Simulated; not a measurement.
All numbers below come from DFT PBE, scalar-relativistic, plane waves, PAW. The final run on the 5-atom cell used 420 eV, a Γ-centred 12×12×4 mesh, 0.10 eV smearing and no spin polarisation.

The zero of energy is the elements' standard structures at the same level; no fitted shifts are applied. The references include grey tin.

Problem. Find a candidate trigonal metal with formula Nb₂Sn₂S, with a formation energy near −0.25 eV/atom and about 21 Å³ per atom, in a cell of 5 atoms.

Solution. Nb₂Sn₂S, space group P-3m1 (No. 164). Nb has 3 S at 2.39 Å, 3 Sn at 3.06 Å, 3 Nb at 3.25 Å and 6 Nb at 3.51 Å; Sn is surrounded by 3 Nb at 3.06 Å and 9 Sn at 3.44–3.51 Å; S is surrounded by 6 Nb at 2.39 Å.

```cif
data_structure
_symmetry_space_group_name_H-M 'P-3m1'
_symmetry_Int_Tables_number 164
_cell_length_a 3.5077
_cell_length_b 3.5077
_cell_length_c 9.8901
_cell_angle_alpha 90.000
_cell_angle_beta 90.000
_cell_angle_gamma 120.000
_cell_volume 105.38
loop_
_atom_site_label
_atom_site_type_symbol
_atom_site_symmetry_multiplicity
_atom_site_Wyckoff_symbol
_atom_site_fract_x
_atom_site_fract_y
_atom_site_fract_z
_atom_site_occupancy
Nb1 Nb 2 d 0.33333 0.66667 0.12838 1
Sn1 Sn 2 d 0.33333 0.66667 0.64032 1
S1 S 1 a 0.00000 0.00000 0.00000 1
```

* Volume per atom: 21.08 Å³
* Density: 7.17 g/cm³
* Formation energy: −0.25 eV/atom
* Gap on the 12×12×4 mesh of the 5-atom cell: 0 eV (a metal)

The cell was found from a structure generator's guess, not taken from experiment. The answer needn't be unique; the calculation gave this one.

The reference form of S is held partly by dispersion forces, which this level lacks. Symmetry constrained the relaxation, so the result can be a saddle point.

Wall time of the runs with 5 atoms in the input, where recorded: PBE single point (2 runs), 4.1 to 17 s each; PBE cell relaxation (2 runs), 49 to 98 s each. They ran on one thread of Arm Neoverse V2. Launch command: `dft run input.yaml --threads 1 --pin off --max-ram 2560MiB --backend cpu --events-out ev --progress --plain --runs-dir out`. The times give a sense of scale, and aren't a controlled comparison. The hosts were shared with other jobs. The program was a development build.
